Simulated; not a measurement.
Computed with DFT PBE, scalar-relativistic, plane waves, PAW. Settings: cutoff 420 eV, Γ-centred meshes spaced at most about 0.3 Å⁻¹, and about 0.25 Å⁻¹ or finer for metals (2π included), Gaussian smearing. No spin polarisation.

These are static total energies at zero pressure.

Problem. Order these relaxed structures of YBe by energy, lowest first, with the energy over the lowest of them.
A.

```cif
data_structure
_symmetry_space_group_name_H-M 'P4/nmm:1'
_symmetry_Int_Tables_number 129
_cell_length_a 3.1354
_cell_length_b 3.1354
_cell_length_c 8.0006
_cell_angle_alpha 90.000
_cell_angle_beta 90.000
_cell_angle_gamma 90.000
_cell_volume 78.65
loop_
_atom_site_label
_atom_site_type_symbol
_atom_site_symmetry_multiplicity
_atom_site_Wyckoff_symbol
_atom_site_fract_x
_atom_site_fract_y
_atom_site_fract_z
_atom_site_occupancy
Y1 Y 2 c 0.50000 0.00000 0.68397 1
Be1 Be 2 c 0.50000 0.00000 0.05747 1
```

B.

```cif
data_structure
_symmetry_space_group_name_H-M 'Pm-3m'
_symmetry_Int_Tables_number 221
_cell_length_a 3.4186
_cell_length_b 3.4186
_cell_length_c 3.4186
_cell_angle_alpha 90.000
_cell_angle_beta 90.000
_cell_angle_gamma 90.000
_cell_volume 39.95
loop_
_atom_site_label
_atom_site_type_symbol
_atom_site_symmetry_multiplicity
_atom_site_Wyckoff_symbol
_atom_site_fract_x
_atom_site_fract_y
_atom_site_fract_z
_atom_site_occupancy
Y1 Y 1 b 0.50000 0.50000 0.50000 1
Be1 Be 1 a 0.00000 0.00000 0.00000 1
```

Solution. B (0 meV/atom), A (204 meV/atom). Forms: B caesium chloride type, Pm-3m; A P4/nmm. Counting all near atoms (those within 1.25 times the shortest distance at each site; a plus sign parts nearer from farther groups): B has Y 8+6, Be 8+6; A has Y 9+4, Be 4+1. Both come from invented guesses. Even the lowest of the cells shown lies +0.09 eV/atom against the elements.

Cells relaxed within their symmetry can be saddle points. Some types were kept out of the candidates beforehand, so the set may lack a known form.
